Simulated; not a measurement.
Level of theory: DFT PBE, scalar-relativistic, plane waves, PAW. All cells share a 420 eV cutoff and Γ-centred k meshes spaced at most about 0.3 Å⁻¹ (about 0.25 or finer for metals, 2π included). No spin polarisation.

The zero of energy is the elements' standard structures at the same level; no fitted shifts are applied.

These are static total energies at zero pressure. Larger cells and other orderings weren't all tried, so the list isn't exhaustive.

A search for ZrB₃ gave 6 distinct relaxed structures. Coordination counts B atoms around Zr (those within 1.25 times the shortest such distance or 1.15 times the sum of covalent radii). Cells relaxed within their symmetry can be saddle points.

Question: What is the best candidate for ZrB₃?

Answer: The one with space group P6/mmm (No. 191), reached from: RuBr3 type (P6_3/mcm), changed on relaxing. It has a = 3.579 Å, c = 3.582 Å, 9.9 Å³/atom, no gap on the mesh. Zr has 12 B at 2.53 Å; around B lie 4 B at 1.79 Å and 4 Zr at 2.53 Å. Its energy over the elements is −0.20 eV/atom. Whether it is stable depends on the other phases of the system, which aren't compared here. An observed structure of this formula, if there is one, may be missing.

```
Zr B
1.0
     3.57857    0.00000    0.00000
    -1.78928    3.09913    0.00000
     0.00000    0.00000    3.58245
Zr B
1 3
Direct
  0.00000 0.00000 0.00000
  0.50000 0.50000 0.50000
  0.00000 0.50000 0.50000
  0.50000 0.00000 0.50000
```

Question: How much higher is the P6/mmm structure with 16.4 Å³/atom and coordination Zr 8 (reached from: Li3N type (P6/mmm))?

Answer: 2.00 eV/atom. It has the anti-Li3N type. It has no gap on its mesh.

Question: How much higher is the P6_322 structure with 11.3 Å³/atom and coordination Zr 6 (reached from: ReO3 type (P6_322))?

Answer: 0.56 eV/atom. It has no gap on its mesh. It holds B–B units of three or more atoms (shortest 1.73 Å).
